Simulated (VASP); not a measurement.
The system is YAlRh.

```
CELL_PARAMETERS angstrom
6.85350 0.00000 0.00000
0.00000 4.17860 0.00000
0.00000 0.00000 7.92860
ATOMIC_POSITIONS crystal
Y 0.53743 0.25000 0.82039
Y 0.46257 0.75000 0.17961
Y 0.96257 0.75000 0.32039
Y 0.03743 0.25000 0.67961
Al 0.63465 0.25000 0.44018
Al 0.36535 0.75000 0.55982
Al 0.86535 0.75000 0.94018
Al 0.13465 0.25000 0.05982
Rh 0.76373 0.25000 0.12120
Rh 0.23627 0.75000 0.87880
Rh 0.73627 0.75000 0.62120
Rh 0.26373 0.25000 0.37880
```

The cell was built by a generator and needn't be a form met in nature.

```yaml
Program: VASP 6.6.1
Task: relaxation of cell and atoms
Functional: PBEsol
Potentials_or_basis: VASP PAW PBE potentials, release 64 (Y_sv, Al, Rh_pv)
Cutoff: 600 eV
k_mesh: 6 × 10 × 6
Occupations: methfessel-paxton, width 0.1 eV
Spin: no spin polarisation
```

At the start: pressure -1.8 GPa; volume 18.92 Å³/atom.

Task: How do energy, volume and symmetry change on relaxing?

Result: Over 11 steps the energy falls by 2.4 meV/atom and the volume is 18.64 Å³/atom (-1.5 %); space group Pnma (No. 62, to 0.05 Å).

The path:
```csv
step,energy change (eV),largest force (eV/Å),pressure (GPa),volume (Å³)
1,0.0000,0.0990,-1.81,227.06
2,-0.0034,0.0866,1.88,220.11
3,-0.0220,0.0812,0.05,223.40
4,-0.0238,0.0611,0.04,223.44
5,-0.0254,0.0436,0.00,223.51
6,-0.0255,0.0501,-0.01,223.53
7,-0.0269,0.0416,-0.01,223.53
8,-0.0280,0.0295,0.00,223.53
9,-0.0286,0.0137,0.00,223.50
10,-0.0287,0.0158,0.02,223.48
11,-0.0288,0.0053,-0.08,223.64
```

Final structure:
```
Y Al Rh
1.0
     6.79895    0.00000    0.00000
     0.00000    4.17561    0.00000
     0.00000    0.00000    7.87749
Y Al Rh
4 4 4
Cartesian
  3.6373 1.0439 6.4541
  3.1617 3.1317 1.4234
  6.5611 3.1317 2.5153
  0.2378 1.0439 5.3622
  4.3402 1.0439 3.4575
  2.4588 3.1317 4.4200
  5.8582 3.1317 7.3962
  0.9407 1.0439 0.4813
  5.2078 1.0439 0.9365
  1.5911 3.1317 6.9410
  4.9906 3.1317 4.8752
  1.8083 1.0439 3.0023
```

Caveat: the PAW data sets were made with another functional, which shifts forces and pressure a little.

Timing: the PBEsol cell relaxation behind this (12 atoms in its input) needed 39 min on 4 MPI ranks of AMD EPYC 9R45 (Zen 5). Command: `mpirun -np 4 vasp_std > vasp.out`. The host was shared with other jobs.
